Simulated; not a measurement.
The calculation used DFT PBE, scalar-relativistic, plane waves, PAW. Cutoff 420 eV, Γ-centred meshes of about 0.25 Å⁻¹ or finer for metals and 0.3 Å⁻¹ for insulators (2π included), Gaussian smearing. No spin polarisation.

Temperature and zero-point effects are left out.

Two relaxed structures of ScAg3B2:

1.

```
CELL_PARAMETERS angstrom
4.02515 0.00000 0.00000
-2.01258 3.48588 0.00000
0.00000 0.00000 6.62090
ATOMIC_POSITIONS crystal
Sc 0.00000 0.00000 0.00000
Ag 0.66667 0.33333 0.26465
Ag 0.66667 0.33333 0.73535
Ag 0.00000 0.00000 0.50000
B 0.33333 0.66667 0.12551
B 0.33333 0.66667 0.87449
```

2.

```
CELL_PARAMETERS angstrom
4.63448 0.00000 0.00000
0.00000 4.63448 0.00000
0.00000 0.00000 4.43947
ATOMIC_POSITIONS crystal
Sc 0.00000 0.00000 0.00000
Ag 0.50000 0.50000 0.00000
Ag 0.50000 0.00000 0.50000
Ag 0.00000 0.50000 0.50000
B 0.50000 0.00000 0.00000
B 0.00000 0.50000 0.00000
```

Question: Which would you expect to be lower, and how large is the difference?

Answer: Cell 1 is lower, by 150 meV/atom. Cell 1 has space group P-6m2 (No. 187), 15.5 Å³/atom and no gap on its mesh; cell 2 has space group P4/mmm (No. 123), 15.9 Å³/atom and no gap. Counting B atoms around Ag and Sc (those within 1.25 times the shortest such distance or 1.15 times the sum of covalent radii; the shortest distance is added where it is long for a bond; a slash parts the counts of unlike sites), cell 1 has Sc 6, Ag 3/6 from 3.4 Å and cell 2 has Sc 4, Ag 2/4. Cell 1 holds B–B pairs (shortest 1.66 Å); in cell 2 the shortest B–B distance is 3.28 Å. Even the lower one lies +0.23 eV/atom against the reference forms of the elements (uncorrected), so neither is stable at this level. In cell 1, around Sc lie 6 B at 2.47 Å, 6 Ag at 2.91 Å and 2 Ag at 3.31 Å; around Ag on a site of symmetry 3m lie 3 B at 2.50 Å, 3 Ag at 2.80 Å, 3 Sc at 2.91 Å and 1 Ag at 3.12 Å; B has 1 B at 1.66 Å, 3 Sc at 2.47 Å, 3 Ag at 2.50 Å and 6 Ag at 3.40–3.47 Å; 1 more site not described. In cell 2, around Sc lie 4 B at 2.32 Å and 12 Ag at 3.21–3.28 Å; Ag on a site of symmetry 4/mmm is surrounded by 4 B at 2.32 Å, 8 Ag at 3.21 Å and 4 Sc at 3.28 Å; B has 4 Ag at 2.22–2.32 Å and 2 Sc at 2.32 Å; 1 more site not described. Both come from trial cells of a structure search.

Trial moments fell under 0.15 μB along the way in P-6m2 and P4/mmm; another start might hold them. With atoms moved at random, cell 1 came back. Cell 2 had no clear such test and can be a saddle point.

Wall time of the runs, where recorded: PBE single point (2 runs, 6 atoms), 15 to 24 s each on one thread; PBE cell relaxation (2 runs, 6 atoms), 53 s to 2.2 min each on one thread; PBE phonon run, 9.7 min on 3 threads. They ran on Arm Neoverse V2. Launch command of the longest: `dft run input.yaml --threads 3 --pin off --max-ram 7680MiB --backend cpu --events-out ev --progress --plain --runs-dir out`. The times give a sense of scale, and aren't a controlled comparison. The hosts were shared with other jobs. The program was a development build.
